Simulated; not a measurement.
A relaxation of cell and atoms of SnSe2 (2H monolayer) with a plane-wave code, at the level PBEsol. The starting cell comes from a relaxation with PBE.

```yaml
crystal:
  lattice:
    - [3.7944583551, 0.0, 0.0]
    - [-1.8972291775, 3.2860973291, 0.0]
    - [0.0, 0.0, 30.5319178408]
  atoms:
    - { symbol: Sn, position: [0.3333333333, 0.6666666667, 0.2947734907] }
    - { symbol: Se, position: [0.6666666667, 0.3333333333, 0.3512628578] }
    - { symbol: Se, position: [0.6666666667, 0.3333333333, 0.2382841237] }
  periodic: [true, true, false]
kpoints:
  mp_grid: { grid: [12, 12, 1] }
hamiltonian:
  xc: pbesol
scf:
  occupations: { method: fermi_dirac, width: 0.02 }
relax:
  f_tol: 0.005
  cell: {}
```

The trajectory has 6 recorded frames, each with fractional positions and then forces in eV/Å along x, y and z. The last, and any step after a large change of cell, is solved on a basis re-selected at its cell; pressure is positive in compression.

Step 1: energy 0.0 meV/atom from step 1, largest force component 0.259 eV/Å; a = 3.794 Å, b = 3.794 Å, c = 30.532 Å, α = 90.00°, β = 90.00°, γ = 120.00°
```
Sn 0.3333 0.6667 0.2948     0.000   0.000   0.000
Se 0.6667 0.3333 0.3513     0.000   0.000  -0.259
Se 0.6667 0.3333 0.2383     0.000   0.000   0.259
```

Step 2: energy -5.3 meV/atom from step 1, largest force component 0.374 eV/Å; a = 3.742 Å, b = 3.742 Å, c = 30.532 Å, α = 90.00°, β = 90.00°, γ = 120.00°
```
Sn 0.3333 0.6667 0.2948     0.000   0.000   0.000
Se 0.6667 0.3333 0.3498     0.000   0.000   0.374
Se 0.6667 0.3333 0.2398     0.000   0.000  -0.374
```

Problem. How does the relaxation go on, and where does it end?

Solution.
Step 3: energy -8.1 meV/atom from step 1, largest force component 0.116 eV/Å; a = 3.708 Å, b = 3.708 Å, c = 30.532 Å, α = 90.00°, β = 90.00°, γ = 120.00°
```
Sn 0.3333 0.6667 0.2948     0.000   0.000   0.000
Se 0.6667 0.3333 0.3512     0.000   0.000  -0.116
Se 0.6667 0.3333 0.2383     0.000   0.000   0.116
```

Step 4: energy -9.2 meV/atom from step 1, largest force component 0.014 eV/Å; a = 3.728 Å, b = 3.728 Å, c = 30.532 Å, α = 90.00°, β = 90.00°, γ = 120.00°
```
Sn 0.3333 0.6667 0.2948     0.000   0.000   0.000
Se 0.6667 0.3333 0.3508     0.000   0.000   0.014
Se 0.6667 0.3333 0.2388     0.000   0.000  -0.014
```

Step 5: energy -9.2 meV/atom from step 1, largest force component 0.001 eV/Å; a = 3.730 Å, b = 3.730 Å, c = 30.532 Å, α = 90.00°, β = 90.00°, γ = 120.00°
```
Sn 0.3333 0.6667 0.2948     0.000   0.000   0.000
Se 0.6667 0.3333 0.3508     0.000   0.000  -0.001
Se 0.6667 0.3333 0.2387     0.000   0.000   0.001
```

Step 6: energy -9.0 meV/atom from step 1, largest force component 0.000 eV/Å; a = 3.730 Å, b = 3.730 Å, c = 30.532 Å, α = 90.00°, β = 90.00°, γ = 120.00°
```
Sn 0.3333 0.6667 0.2948     0.000   0.000   0.000
Se 0.6667 0.3333 0.3508     0.000   0.000   0.000
Se 0.6667 0.3333 0.2387     0.000   0.000   0.000
```

The walk took 5 steps and changed the area by -3.4 %. The last SCF, on a fresh basis, lies 9.0 meV an atom below the first. At the end: in-plane lattice: a = 3.730 Å, b = 3.730 Å, γ = 120.0°; thickness between the outer nuclei 3.42 Å. Sn has 6 Se at 2.75 Å; Se has 3 Sn at 2.75 Å.

It took 11 s on 1 × NVIDIA H100 80GB HBM3 with 2 threads of AMD EPYC 7R13 Processor (Zen 3) (shared host), load about 2.0 per core; peak host memory 1.3 GiB.

All values are calculated for a non-magnetic cell, which may be hypothetical.
